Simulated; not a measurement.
**HfSi₂ (ZrSi2-type structure)**

The computed numbers are results of r²SCAN, scalar-relativistic (no spin polarisation) in a plane-wave PAW code at 500 eV, 8×8×8 k-mesh, Gaussian smearing of 0.05 eV. The datasets are the program's generated set soft_2.

```xyz
6
Lattice="1.8227 -7.3114 0.0000 1.8227 7.3114 0.0000 0.0000 0.0000 3.6470" Properties=species:S:1:pos:R:3 pbc="T T T"
Hf    1.8227   -1.5483    0.9117
Hf    1.8227    1.5483    2.7352
Si    1.8227   -6.5392    0.9117
Si    1.8227    6.5392    2.7352
Si    1.8227    3.6568    0.9117
Si    1.8227   -3.6568    2.7352
```

The start was a prototype's sites filled with these elements; the Crystallography Open Database holds the compound in this structure.

Task: Which orbitals carry the states at the Fermi level, and how many states are there?

Result: Within 0.1 eV of it: Hf 5d 60 %, Si 3p 33 % (shares among the projected shells). The Fermi level sits on a steep edge: the density of states is 0.8, 1.1 and 1.5 states/eV per cell at −0.1, 0 and +0.1 eV.

Density of states (tetrahedra, averaged over 0.4 eV; states/eV per cell of 6 atoms; energy in eV from the Fermi level; projections on Löwdin-orthogonalised atomic orbitals, summed over sites):

```csv
E,total,Si 3p,Hf 5d,Si 3s,Hf 6s,Hf 5p
-6.45,0.96,0.53,0.17,0.18,0.05,0.01
-6.05,2.31,1.31,0.42,0.37,0.15,0.03
-5.65,1.86,1.08,0.36,0.28,0.09,0.02
-5.25,1.77,1.06,0.36,0.21,0.09,0.02
-4.85,2.36,1.44,0.52,0.23,0.11,0.03
-4.45,2.66,1.60,0.64,0.24,0.11,0.03
-4.05,2.78,1.75,0.69,0.20,0.06,0.03
-3.65,4.01,2.51,1.13,0.20,0.06,0.05
-3.25,4.02,2.31,1.38,0.17,0.04,0.04
-2.85,3.94,2.08,1.59,0.13,0.04,0.03
-2.45,4.52,2.27,1.99,0.12,0.03,0.03
-2.05,3.18,1.39,1.58,0.10,0.01,0.01
-1.65,2.26,0.91,1.19,0.08,0.01,0.00
-1.25,1.76,0.66,0.97,0.06,0.01,0.00
-0.85,1.27,0.49,0.68,0.05,0.01,0.00
-0.45,0.81,0.31,0.43,0.02,0.01,0.00
-0.05,0.99,0.32,0.57,0.05,0.01,0.00
0.35,2.50,0.89,1.18,0.24,0.04,0.00
0.75,2.46,0.76,1.25,0.23,0.05,0.00
1.15,2.81,0.81,1.32,0.31,0.14,0.00
1.55,3.04,0.82,1.36,0.30,0.23,0.01
1.95,3.76,1.00,1.59,0.45,0.25,0.01
2.35,3.84,1.01,1.69,0.43,0.23,0.01
2.75,3.57,0.91,1.52,0.36,0.31,0.00
3.15,3.85,0.88,1.76,0.38,0.33,0.00
3.55,4.78,0.99,2.44,0.44,0.35,0.00
3.95,5.23,1.06,2.70,0.46,0.39,0.00
```

Spin–orbit coupling, which matters for such heavy elements, is left out.

Cost: the r2SCAN single point behind this (6 atoms in its input) took 66 s on 4 threads of Arm Neoverse V2, with a peak memory of 1.4 GiB. Launch command: `dft run input.yaml --threads 4 --pin off --max-ram 7168MiB --backend cpu --events-out ev --progress --plain --runs-dir out`. The host was shared, and the program was a development build.
